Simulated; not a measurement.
**Settings compared: Pt2Rh**

Launch command:

```bash
dft run input.yaml --threads 1 --pin off --max-ram 2560MiB --backend cpu --events-out ev --progress --plain --runs-dir out
```

The input file (plane waves):

```yaml
crystal:
  lattice:
    - [5.16881852, 0.0, 0.0]
    - [0.0, 5.16881852, 0.0]
    - [0.0, 0.0, 3.61472004]
  atoms:
    - { symbol: Rh, position: [0.0, 0.0, 0.0] }
    - { symbol: Rh, position: [0.5, 0.5, 0.5] }
    - { symbol: Pt, position: [0.3077, 0.3077, 0.0] }
    - { symbol: Pt, position: [0.1923, 0.8077, 0.5] }
    - { symbol: Pt, position: [0.6923, 0.6923, 0.0] }
    - { symbol: Pt, position: [0.8077, 0.1923, 0.5] }
  symmetry: { tolerance: 0.0003 }
kpoints:
  mp_grid: { grid: [4, 4, 5], shift: [0, 0, 0] }
magnetization:
  spin_polarized: false
scf:
  occupations: { method: fermi_dirac }
hamiltonian:
  pseudopotentials: { kind: paw }
  xc: pbesol
basis:
  ecutwfc: 420
output:
  forces: true
  stress: true
  eigenvalues: true
  write_density: true
  write_potential: true
  elf: true
  volumetric_format: npy
relax:
  max_steps: 40
  cell: {}
```

Origin of the cell: a known structure type with other elements, at an estimated volume, so it need not be a known compound.

The smearing width isn't typed, so it takes its default of 0.1 eV.

Output of this run (shortened):

```
Pseudopotentials: kind: paw
Pseudopotential: Rh, paw, valence charge 17, recommended cutoff 420 eV (normal), Rh.paw
Pseudopotential: Pt, paw, valence charge 18, recommended cutoff 420 eV (normal), Pt.paw
Functional definition: PBEsol
  exchange = pbesol_x
  correlation = pbesol_c
Crystal: 6 atoms, lattice volume = 96.573 Å³
Basis set: ecut = 420 eV, 1885 PW (Γ), exchange–correlation on 72×72×50 points (8 copies of the dense FFT grid, shifted against one another)
Bands: 64, of which v1, the nominal top of the filled ones, is band 53 counted from 1 (52 counted from 0)
Symmetry: 16 space group operations
Space group: P42/mnm (ITA 136), of the structure as read, at distance tolerance 1.4e-3 Å
k-points: 18 of 80
[… 4 lines left out …]
Initial density: superposition of atomic densities (neutral atoms: chi_scale 0, normalization atom), corrected by the library's trained network
Functional: x = pbesol(κ = 0.804, μ = 0.123457), c = pbesol(β = 0.046)
SCF iter   1: F=—  HF=-62201.795032 eV  Δρ=1.05e-2  dr2=5.90e-2  defer=17
SCF iter   2: F=—  HF=-62201.782633 eV  Δρ=5.46e-3  dr2=1.56e-2  defer=19
SCF iter   3: F=—  HF=-62201.779463 eV  Δρ=7.90e-4  dr2=4.31e-4  defer=19
SCF iter   4: F=—  HF=-62201.779460 eV  Δρ=1.94e-4  dr2=4.25e-5  defer=19
SCF iter   5: F=—  HF=-62201.779455 eV  Δρ=6.36e-5  dr2=5.27e-6  defer=19
SCF iter   6: F=—  HF=-62201.779455 eV  Δρ=2.07e-5  dr2=5.28e-7  defer=19
SCF iter   7: F=-62201.779454 eV  HF=-62201.779454 eV  Δρ=5.03e-6  dr2=2.34e-8
relax step   1: F+E_penalty+E_count = -62201.779454 eV  Δ(F+E_penalty+E_count) = +0.000e0 eV  max|allowed force component| = 7.196e-1 eV/Å  Δτ_max = 0.0000 Å  P = +61.259 GPa  Ω = 96.573 Å³ […]
relax step   2: F+E_penalty+E_count = -62204.849214 eV  Δ(F+E_penalty+E_count) = -3.070e0 eV  max|allowed force component| = 1.366e-1 eV/Å  Δτ_max = 0.0090 Å  P = +19.084 GPa  Ω = 109.254 Å³ […]
relax step   3: F+E_penalty+E_count = -62205.462209 eV  Δ(F+E_penalty+E_count) = -6.130e-1 eV  max|allowed force component| = 1.278e-1 eV/Å  Δτ_max = 0.0365 Å  P = +5.579 GPa  Ω = 115.598 Å³ […]
relax step   4: F+E_penalty+E_count = -62205.613021 eV  Δ(F+E_penalty+E_count) = -1.508e-1 eV  max|allowed force component| = 2.312e-2 eV/Å  Δτ_max = 0.0506 Å  P = -0.015 GPa  Ω = 118.172 Å³ […]
relax step   5: F+E_penalty+E_count = -62205.618088 eV  Δ(F+E_penalty+E_count) = -5.068e-3 eV  max|allowed force component| = 7.263e-2 eV/Å  Δτ_max = 0.0148 Å  P = -0.502 GPa  Ω = 118.075 Å³ […]
[… 3 lines left out …]
relax step   9: F+E_penalty+E_count = -62205.685434 eV  Δ(F+E_penalty+E_count) = -6.538e-2 eV  max|allowed force component| = 1.079e-3 eV/Å  Δτ_max = 0.0000 Å  P = +0.966 GPa  Ω = 117.714 Å³  stress off target by 2.41e0 GPa […]
relax step  10: F+E_penalty+E_count = -62205.697302 eV  Δ(F+E_penalty+E_count) = -1.187e-2 eV  max|allowed force component| = 1.971e-3 eV/Å  Δτ_max = 0.0100 Å  P = +0.278 GPa  Ω = 117.941 Å³ […]
relax step  11: F+E_penalty+E_count = -62205.698319 eV  Δ(F+E_penalty+E_count) = -1.018e-3 eV  max|allowed force component| = 5.831e-3 eV/Å  Δτ_max = 0.0042 Å  P = -0.129 GPa  Ω = 118.099 Å³ […]
relax step  12: F+E_penalty+E_count = -62205.698440 eV  Δ(F+E_penalty+E_count) = -1.209e-4 eV  max|allowed force component| = 2.199e-5 eV/Å  Δτ_max = 0.0005 Å  P = +0.001 GPa  Ω = 118.033 Å³ […]
relax step  13: F+E_penalty+E_count = -62205.698576 eV  Δ(F+E_penalty+E_count) = -1.361e-4 eV  max|allowed force component| = 1.043e-4 eV/Å  Δτ_max = 0.0000 Å  P = -0.004 GPa  Ω = 118.033 Å³  stress off target by 7.22e-3 GPa […]
SCF 13 converged in 8 iterations: F = -62205.698576 eV  dr2 = 7.67e-15
basis re-selected at this cell: Δ(F+E_penalty+E_count) = -1.361e-4 eV, ΔP = -0.004 GPa vs the last step (what re-selecting the basis moved, of the pressure what is left beyond the Pulay corre […]
SCF converged after 8 iterations
Free energy (F): -62205.698576 eV
Harris-Foulkes:  -62205.698576 eV  (|F-HF|=7.28e-12)
Internal energy: -62205.325814 eV  (E = F + TS)
E sigma→0 (E₀):  -62205.512195 eV
Entropy (-TS):   -0.372762 eV (-62.127 meV/atom)
Fermi energy:    15.292792 eV
--- Per-component energies (eV) ---
  E_band       = -1448.633109
  E_kinetic    = 3694.379387
  E_local      = -12734.345198  (includes V_loc(G=0)·N_el)
  E_nonlocal   = 1531.811161
  E_hartree    = 4764.687869
  E_xc         = -1474.496511
  E_vxc        = -1754.636439  (∫ρ·V_xc dr)
  E_paw        = -44316.941664  (= ΣΔE_a)
  E_vpaw       = -1715.220217  (= ΣTr[D̂ρ^β])
  E_aug_tail   = 0.002468  (compensation charges beyond the density's cutoff)
  E_ewald      = -13672.123651
  E_core_change = 1.700324  (= ΣΔE_core)
  E_smearing   = -0.372762  (= −TS)
  Σ components = -62205.698576   (vs F -62205.698576, Δ=0.00e0)
--- Forces (eV/Å), atoms counted from 1 ---
  atom   1  Rh     0.000000     0.000000     0.000000
  atom   2  Rh     0.000000     0.000000     0.000000
  atom   3  Pt     0.000104     0.000104     0.000000
  atom   4  Pt    -0.000104     0.000104     0.000000
  atom   5  Pt    -0.000104    -0.000104     0.000000
  atom   6  Pt     0.000104    -0.000104     0.000000
  max |Σ_I F_I| component: 3.04e-18 eV/Å
--- Stress (GPa, compression-positive) ---
       -0.001678       0.000000       0.000000
        0.000000      -0.001678       0.000000
        0.000000       0.000000      -0.007216
  P = ⅓ Tr σ = -0.0035 GPa (-0.035 kbar)
--- Relaxed structure (11 steps of the walk, 11 accepted, 2 SCFs on fresh bases) ---
  F+E_penalty+E_count = -62205.698576 eV   max|allowed force component| = 1.043e-4 eV/Å   (the final SCF, on the basis selected at the relaxed cell)
  cell:  # Å, volume = 118.0326 Å³
    - [5.267473, 0.0, 0.0]
    - [0.0, 5.267473, 0.0]
    - [0.0, 0.0, 4.253999]
  atoms:
    - { symbol: Rh, position: [6.013e-19, 0.0, 0.0] }
    - { symbol: Rh, position: [0.5, 0.5, 0.5] }
    - { symbol: Pt, position: [0.321453, 0.321453, 0.0] }
    - { symbol: Pt, position: [0.178547, 0.821453, 0.5] }
    - { symbol: Pt, position: [0.678547, 0.678547, 0.0] }
    - { symbol: Pt, position: [0.821453, 0.178547, 0.5] }
```

The same input was run again with these changes:

1. `scf.occupations.width` default → 0.05; `scf.occupations.method` fermi_dirac → cold; `crystal.symmetry` { tolerance: 0.0003 } → { detect: false }
2. `basis.ecutrho_ratio` default → 9; `scf.n_extra_bands` default → 16; `hamiltonian.pseudopotentials` { kind: paw } → { kind: paw, source: jth }
3. `crystal.symmetry` { tolerance: 0.0003 } → { detect: false }; `scf.occupations.method` fermi_dirac → methfessel_paxton; `scf.occupations.width` default → 0.05
4. `scf.mixing` default → { algorithm: anderson, beta: 0.001, ndim: 1 }; `scf.max_iter` default → 80

```csv
run,end,SCF iterations,volume (Å³/atom),max force component (eV/Å),gap on mesh (eV),moment (μB),ΔE(σ→0) (meV/atom)
base,converged,83,19.67,0.000,none,–,0
1,converged,210,14.51,0.002,none,–,-1221.90
2,input refused,0,–,–,–,–,–
3,converged,284,14.60,0.004,none,–,-1163.63
4,converged,466,19.67,0.000,none,–,0.00
```

Energies are compared only where functional, datasets, charge and starting cell are the same.

Run 1, 3 relaxed to another structure than the base run, so its differences aren't those of the setting alone.

Caveats of the base run: no dispersion correction, so spacings can come out too large where layers or molecules are weakly bound; no moments, though an odd count or open d shells may carry them; no spin-orbit coupling, though heavy elements are present; the k mesh is coarse if the cell is a metal; the relaxation held the start's symmetry, so the end may be a saddle point.

Run 1: the program displaced the start to leave a saddle point.
Run 3: the program displaced the start to leave a saddle point.
Run 4: the program can leave such a cell on a higher state.

Time of the base run: 57 s of wall time on 1 CPU thread(s) of a shared host, from the program's own first density.
